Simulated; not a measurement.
## A series in volume per atom on HfIr3

Plane-wave density functional theory, PAW datasets, Gaussian smearing 0.05 eV: one cell in which all forces lie under 0.002 eV/angstrom; stress (xx yy zz yz xz xy) and pressure positive in compression; site moments are of spin alone; formation energy from the elements run alike, uncorrected. The results are calculated, by an electronic-structure code.

Cell of the first row (space group Pm-3m, No. 221):
```
CELL_PARAMETERS angstrom
3.89410 0.00000 0.00000
0.00000 3.89410 0.00000
0.00000 0.00000 3.89410
ATOMIC_POSITIONS crystal
Hf 0.00000 0.00000 0.00000
Ir 0.00000 0.50000 0.50000
Ir 0.50000 0.50000 0.00000
Ir 0.50000 0.00000 0.50000
```

Settings of every row: paw set soft_2; functional PBE; spin treatment none; moment partition spheres; spin axis none; wave cutoff 420 eV; k mesh 8x8x8; SCF start atoms; lower state search light; symmetry use detected.

Atom first moment, atom hubbard u: 0 on all atoms.

Limits: formation energy without spin-orbit coupling on heavy elements.

| row | volume per atom (Å³) | pressure (GPa) | formation energy (eV per atom) |
| --- | --- | --- | --- |
| 1 | 14.762 | ? | ? |
| 2 | 14.997 | 12.46 | -0.7431 |
| 3 | 15.28 | 6.46 | -0.7597 |
| 4 | 15.309 | 5.86 | -0.7609 |
| 5 | 15.622 | -0.02 | -0.7664 |
| 6 | 15.934 | -5.26 | -0.7612 |
| 7 | 15.937 | -5.31 | -0.7611 |
| 8 | 16.246 | -9.92 | -0.7463 |
| 9 | 16.715 | -15.96 | -0.7081 |
| 10 | 17.184 | -21.04 | -0.6538 |

Question: what pressure and formation energy should row 1 give?

Worked fit of pressure. Take u = (V_r/V)^(2/3) − 1 with V_r = 15.934 Å³ an atom, which is twice the finite (Eulerian) strain; such expansions in the strain, on which the Birch-Murnaghan equation of state is built, carry the rest volume and the bulk modulus. The shown rows have u = 0.04123, 0.02833, 0.02704, 0.01327, 0, -0.00013, -0.01284, -0.0314, -0.0491. Least squares give pressure = −5.257 + 377.97 × u + 1209.3 × u² + 1152 × u³ GPa; a parabola predicts inner rows, each left out in turn, worse (root mean square 0.026 against 0.012 GPa). The rows lie off it by 0.00, 0.01, -0.01, 0.01, 0.00, 0.00, -0.01, 0.01, 0.00. The pressure vanishes at u = 0.0133, or V = 15.62 Å³ an atom, and there the bulk modulus at fixed shape and fractions is B = −V dP/dV = (2/3)(1 + u) dP/du = 278 GPa. The withheld row has u = 0.05225, so the fit gives −5.257 + 377.97 × (0.05225) + 1209.3 × (0.05225)² + 1152 × (0.05225)³ = 17.96 GPa.

The calculation gave 17.93 GPa. The fit lies 0.03 GPa (0.077 % of the column's range) above it; its largest miss of a shown row is 0.01 GPa. This row lies beyond the range of the fit.

Worked fit of formation energy. Take u = (V_r/V)^(2/3) − 1 with V_r = 15.934 Å³ an atom, which is twice the finite (Eulerian) strain; such expansions in the strain, on which the Birch-Murnaghan equation of state is built, carry the rest volume and the bulk modulus. The shown rows have u = 0.04123, 0.02833, 0.02704, 0.01327, 0, -0.00013, -0.01284, -0.0314, -0.0491. Least squares give formation energy = −0.76118 − 0.7865 × u + 29.171 × u² + 13.15 × u³ eV per atom; a parabola predicts inner rows, each left out in turn, worse (root mean square 0.00027 against 5e-05 eV per atom). The rows lie off it by 0.0000, 0.0001, 0.0000, 0.0000, 0.0000, 0.0000, 0.0000, 0.0000, 0.0000. The withheld row has u = 0.05225, so the fit gives −0.76118 − 0.7865 × (0.05225) + 29.171 × (0.05225)² + 13.15 × (0.05225)³ = -0.7208 eV per atom.

The calculation gave -0.721 eV per atom. The fit lies 0.0002 eV per atom (0.18 % of the column's range) above it; its largest miss of a shown row is 0.0001 eV per atom. This row lies beyond the range of the fit.

Time and hardware: 10 timed runs behind this (PBE single point; inputs of 4 atoms) needed 2.3 to 3.8 s of wall time each (median 2.7 s), on 2 threads of Arm Neoverse V2. Launch command: `dft run input.yaml --threads 2 --pin off --max-ram 2662MiB --backend cpu --events-out ev --progress --plain --runs-dir out`. The hosts were shared, so the times are rough. The program was a development build.
